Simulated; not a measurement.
# CuO across functionals

```
Cu O
1.0
     0.00000    2.26180    2.26180
     2.26180    0.00000    2.26180
     2.26180    2.26180    0.00000
Cu O
1 1
Direct
  0.00000 0.00000 0.00000
  0.25000 0.25000 0.25000
```

Atoms are numbered in the order listed.

The structure comes from a relaxation in the same program, started in the zincblende type, and has space group F-43m. Whether it is a known phase or the ground state wasn't checked.

One fixed cell is solved with several functionals by LAPW (all electrons), scalar-relativistically. A positive pressure means that the functional wants a larger cell.

Settings: a Γ-centred 16×16×16 k mesh, Fermi–Dirac smearing of 0.05 eV, basis error target 1 meV/atom, no spin polarisation.

Question: Order the settings by the pressure that they give at this fixed cell, lowest first.
A. LDA
B. PBEsol
C. r²SCAN
D. PBE

Answer: A (-12.75 GPa), B (-6.98 GPa), C (-5.89 GPa), D (0.05 GPa).

```tsv
setting	P (GPa)	lowest level at Γ above −25 eV, from the valence-band top or, without a gap, the Fermi level (eV)
PBE	0.05	-18.93
LDA	-12.75	-18.62
PBEsol	-6.98	-18.86
r²SCAN	-5.89	-20.02
```

Cost: 4 timed runs behind this (inputs of 2 atoms) needed 45 to 57 s of wall time each, on one thread of AMD EPYC 7R43 (Zen 3) or Arm Neoverse V2. Launch command: `dft run input.yaml --threads 1 --pin off --max-ram 2048MiB --backend cpu --events-out ev --progress --plain --runs-dir out`. The hosts were shared, so the times are rough. The program was a development build.
